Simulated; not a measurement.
**BP4 polymorphs, one row open**

The calculation used an electronic-structure code, DFT PBE, scalar-relativistic, plane waves, PAW. All cells share a 420 eV cutoff and Γ-centred k meshes spaced at most about 0.3 Å⁻¹ (about 0.25 or finer for metals, 2π included). No spin polarisation.

Temperature and zero-point effects are left out. Rows are sorted by volume; energies count from the lowest form computed. Coordination counts P atoms around B (those within 1.25 times the shortest such distance or 1.15 times the sum of covalent radii, 1.27 where that leaves under three; the shortest distance is added where it exceeds 1.18 times the sum of covalent radii).

```
row    form    source  atoms     coordination  V (Å³/atom)  gap on mesh (eV)  ΔE (meV/atom)
  1   P-3m1  invented      5              B 6         13.7                 0              ?
  2   I-43m  invented      5              B 4         14.6                 0            242
  3  P6/mmm  invented      5  B 12 from 2.6 Å         14.6                 0            450
  4  I4/mmm  invented      5              B 2         15.6                 0            206
  5  P6/mmm  invented      5              B 2         16.0                 0            669
  6  P4/mmm  invented      5              B 4         17.9                 0            183
  7   P-6m2  invented      5              B 3         19.2                 0              0
```

The cell of row 1:

Space group P-3m1 (No. 164). a = 3.190 Å, b = 3.190 Å, c = 7.783 Å, α = 90.00°, β = 90.00°, γ = 120.00°
| atom | site | symmetry | x | y | z |
| --- | --- | --- | --- | --- | --- |
| B | 1a | -3m. | 0.0000 | 0.0000 | 0.0000 |
| P | 2d | 3m. | 0.3333 | 0.6667 | 0.8564 |
| P | 2d | 3m. | 0.3333 | 0.6667 | 0.4124 |

**Question.** How far above the lowest form does the open row lie?

**Answer.** 21 meV/atom, which puts it above row 7 and below row 6. Counting P atoms around B, row 1 has B 6 and the lowest form (row 7) has B 3. Row 1 and the lowest form (row 7) both hold P–P nets.

An observed structure of this formula, if there is one, may be missing.

For metals, differences of a few meV/atom aren't resolved. No dispersion correction is applied, so the spacing and binding between layers, chains or molecules are poorly described (P-6m2, P-3m1, P4/mmm, P6/mmm at 16.0 Å³/atom), and this can change margins and order among such cells. In P-6m2, P-3m1, P4/mmm, I4/mmm, I-43m and others an odd number of electrons in the primitive cell allows no gap without spin; a larger cell or a magnetic state could open one. Even the lowest of the cells shown lies +0.41 eV/atom against the elements. Cells relaxed within their symmetry can be saddle points. Some structure types and database cells were kept out of the candidates from the start, so a known form may be missing.

Boron coordination alone doesn't set the energy order: two-coordinate cells lie at both 206 and 669 meV/atom, and the two lowest forms have three and six P neighbours. At this composition the phosphorus framework probably matters at least as much. In the P-3m1 cell, half the phosphorus forms a buckled net with three short P–P bonds per atom, the arrangement that suits a group 15 element with a lone pair. The six B–P contacts are longer than normal single bonds, which suggests delocalised, electron-deficient bonding around boron. Retaining the phosphorus net may therefore offset much of the cost of the unusual boron site.

P-3m1 is also much denser than P-6m2, so compression should favour it, although missing interlayer attraction may exaggerate the volume difference. Neither cell is a plausible equilibrium phase at ambient pressure: both lie above the elements, and separation into tetrahedrally bonded BP and phosphorus should be more favourable still.
